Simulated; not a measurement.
**LuN, relaxation**

input.yaml:

```yaml
crystal:
  lattice:
    - [0.0, 2.544196, 2.544196]
    - [2.544196, 0.0, 2.544196]
    - [2.544196, 2.544196, 0.0]
  atoms:
    - { symbol: Lu, position: [0.0, 0.0, 0.0] }
    - { symbol: "N", position: [0.5, 0.5, 0.5] }
  symmetry: { tolerance: 0.0003 }
kpoints:
  mp_grid: { grid: [9, 9, 9], shift: [0, 0, 0] }
magnetization:
  spin_polarized: false
scf:
  occupations: { method: cold, width: 0.1384 }
  lower_state_search: "off"
hamiltonian:
  pseudopotentials: { kind: paw }
  xc: r2scan
basis:
  ecutwfc: 500
  fft_grid_basis: typed
relax:
  max_steps: 60
  cell: { p_target: 0.0 }
output:
  forces: true
  stress: true
  eigenvalues: true
  bader: true
  populations: true
  elf: true
  write_potential: true
  volumetric_format: npy
  dos:
    e_range: [-12, 8]
    de: 0.05
    projected: { site_lists: { Lu: [Lu], "N": ["N"] } }
checkpoint:
  read: saved_state
```

Run with:

```bash
dft run input.yaml --threads 2 --pin off --max-ram 3584MiB --backend cpu --events-out ev --progress --plain --runs-dir out
```

Origin of the cell: a known structure type with other elements, at an estimated volume, so it need not be a known compound.

The saved state is a converged single point of the same cell.

Excerpt of the output:

```
Lu: projections on atomic orbitals take those of the free atom [Kr 4d10] 4f14 5s2 5p6 5d1 6s2, of charge +0.00 (hamiltonian.pseudopotentials.projection_atoms); the dataset's partial waves lea […]
Pseudopotentials: kind: paw
Pseudopotential: Lu, paw, valence charge 25, recommended cutoff 500 eV (meta_gga), Lu.paw
Pseudopotential: N, paw, valence charge 5, recommended cutoff 500 eV (meta_gga), N.paw
Functional definition: r2SCAN
  exchange = r2scan_x(k0 = k0, k1 = k1, a1 = a1)
  correlation = r2scan_c
Crystal: 2 atoms, lattice volume = 32.937 Å³
Basis set: ecut = 500 eV, 869 PW (Γ), exchange–correlation on 108×108×108 points (64 copies of the dense FFT grid, shifted against one another)
Bands: 19, of which v1, the nominal top of the filled ones, is band 15 counted from 1 (14 counted from 0)
Symmetry: 48 space group operations
[… 9 lines left out …]
Initial density: read from a saved state, or passed on in memory by an earlier SCF of this step, an earlier step, the calling program or the single point that the run made first
Functional: x = r2scan, c = r2scan; τ floored in thin density (d = 2e-4 eV/Å³)
SCF iter   1: F=—  HF=-15132.055175 eV  Δρ=9.62e-4  dr2=1.03e-4  dr2_τ=2.78e-3
SCF iter   2: F=—  HF=-15132.055252 eV  S|Δr|=   2.52e-6  Δρ=7.18e-4  dr2=1.24e-4  dr2_τ=2.85e-5
SCF iter   3: F=—  HF=-15132.055292 eV  S|Δr|=   9.96e-7  Δρ=3.48e-4  dr2=1.03e-5  dr2_τ=1.06e-5
SCF iter   4: F=—  HF=-15132.055340 eV  S|Δr|=   6.43e-8  Δρ=1.50e-4  dr2=2.08e-6  dr2_τ=1.57e-6
SCF iter   5: F=-15132.055349 eV  HF=-15132.055349 eV  S|Δr|=   6.26e-8  Δρ=2.10e-5  dr2=4.20e-8  dr2_τ=3.04e-8
relax step   1: F+E_penalty+E_count = -15132.055354 eV  Δ(F+E_penalty+E_count) = +0.000e0 eV  max|allowed force component| = 0.0 eV/Å  Δτ_max = 0.0000 Å  P = -25.770 GPa  Ω = 32.937 Å³  (5 SC […]
relax step   2: F+E_penalty+E_count = -15132.609120 eV  Δ(F+E_penalty+E_count) = -5.538e-1 eV  max|allowed force component| = 0.0 eV/Å  Δτ_max = 0.0000 Å  P = -10.562 GPa  Ω = 28.351 Å³  ener […]
relax step   3: F+E_penalty+E_count = -15132.660199 eV  Δ(F+E_penalty+E_count) = -5.108e-2 eV  max|allowed force component| = 0.0 eV/Å  Δτ_max = 0.0000 Å  P = +5.345 GPa  Ω = 25.858 Å³  energ […]
relax step   4: F+E_penalty+E_count = -15132.671544 eV  Δ(F+E_penalty+E_count) = -1.134e-2 eV  max|allowed force component| = 0.0 eV/Å  Δτ_max = 0.0000 Å  P = -0.220 GPa  Ω = 26.606 Å³  energ […]
relax step   5: F+E_penalty+E_count = -15132.671579 eV  Δ(F+E_penalty+E_count) = -3.506e-5 eV  max|allowed force component| = 0.0 eV/Å  Δτ_max = 0.0000 Å  P = -0.002 GPa  Ω = 26.575 Å³  energ […]
relax step   6: F+E_penalty+E_count = -15132.669234 eV  Δ(F+E_penalty+E_count) = +2.345e-3 eV  max|allowed force component| = 0.0 eV/Å  Δτ_max = 0.0000 Å  P = +0.003 GPa  Ω = 26.575 Å³  stress off target by 3.13e-3 GPa […]
SCF 6 converged in 7 iterations: F = -15132.669234 eV  dr2 = 1.91e-11
basis re-selected at this cell: Δ(F+E_penalty+E_count) = +2.345e-3 eV, ΔP = +0.005 GPa vs the last step (what re-selecting the basis moved, of the pressure what is left beyond the Pulay corre […]
SCF converged after 7 iterations
Stability not checked: this state was not tested for a lower state beside it, because cold or Methfessel-Paxton smearing, or corrected tetrahedra, fill the levels in a way that the test cannot read (fill_not_monotonic; […]
Free energy (F): -15132.669234 eV
Harris-Foulkes:  -15132.669234 eV  (|F-HF|=0.00e0)
Internal energy: -15132.669247 eV  (E = F + TS)
E sigma→0 (E₀):  -15132.669238 eV
Entropy (-TS):   0.000013 eV (0.007 meV/atom)
Fermi energy:    16.995322 eV
--- Per-component energies (eV) ---
  E_band       = 147.540601
  E_kinetic    = 554.732137
  E_local      = -6133.310717  (includes V_loc(G=0)·N_el)
  E_nonlocal   = 613.310065
  E_hartree    = 2564.876960
  E_xc         = -277.352213
  E_vxc        = -380.885470  (∫ρ·V_xc dr)
  E_paw        = -7511.981526  (= ΣΔE_a)
  E_vpaw       = 343.151693  (= ΣTr[D̂ρ^β])
  E_aug_tail   = 0.000038  (compensation charges beyond the density's cutoff)
  E_vtau       = 20.788969  (kinetic-family band-sum trace: ∫τ·v_τ [+ j·A + Jᵃ·Aᵃ] dr)
  E_ewald      = -4943.591948
  E_core_change = 0.647958  (= ΣΔE_core)
  E_smearing   = 0.000013  (= −TS)
  Σ components = -15132.669234   (vs F -15132.669234, Δ=0.00e0)
--- Forces (eV/Å), atoms counted from 1 ---
  atom   1  Lu    -0.000000     0.000000    -0.000000
  atom   2  N      0.000000    -0.000000     0.000000
  max |Σ_I F_I| component: 0.0 eV/Å
--- Stress (GPa, compression-positive) ---
        0.003125      -0.000000      -0.000000
       -0.000000       0.003125      -0.000000
       -0.000000      -0.000000       0.003125
  P = ⅓ Tr σ = 0.0031 GPa (0.031 kbar)
--- Relaxed structure (5 steps of the walk, 5 accepted, 1 SCFs on fresh bases) ---
  F+E_penalty+E_count = -15132.669234 eV   max|allowed force component| = 0.0 eV/Å   (the final SCF, on the basis selected at the relaxed cell)
  cell:  # Å, volume = 26.5746 Å³
    - [0.0, 2.368531, 2.368531]
    - [2.368531, 0.0, 2.368531]
    - [2.368531, 2.368531, 0.0]
  atoms:
    - { symbol: Lu, position: [0.0, 0.0, 0.0] }
    - { symbol: N, position: [0.5, 0.5, 0.5] }
--- Löwdin populations: 2 sites ---
  site symbol       q [e]
     0     Lu     24.2324
     1      N      5.7196
  spilling = 0.001602 (of n_electrons = 30.000000)
--- Bader charges: 2 sites ---
  site symbol  charge [e]  shift [e]
     0     Lu      1.9405     0.0005
     1      N     -1.9405     0.0005
  estimated error of the sums over rays = 3.5e-4 e
```

Before:

Space group Fm-3m (No. 225); the run's cell has a = 3.598 Å, b = 3.598 Å, c = 3.598 Å, α = 60.00°, β = 60.00°, γ = 60.00°. Shortest distances: Lu–N 2.54 Å, Lu–Lu 3.60 Å, N–N 3.60 Å.

The relaxed structure.

Space group Fm-3m (No. 225); the run's cell has a = 3.350 Å, b = 3.350 Å, c = 3.350 Å, α = 60.00°, β = 60.00°, γ = 60.00°. Shortest distances: Lu–N 2.37 Å, Lu–Lu 3.35 Å, N–N 3.35 Å.

* Free energy lowered by: 306.9 meV/atom
* Volume change: -19.32 %
* Final pressure: 0.00 GPa
* Relaxation steps listed: 6
* Formation energy (elements under the same functional, gases as molecules, uncorrected): -2.080 eV/atom

Caveats: no spin-orbit coupling, though heavy elements are present; the relaxation held the start's symmetry, so the end may be a saddle point.

It ran for 16 s of wall time on 2 CPU thread(s) of a shared host, from a saved density.
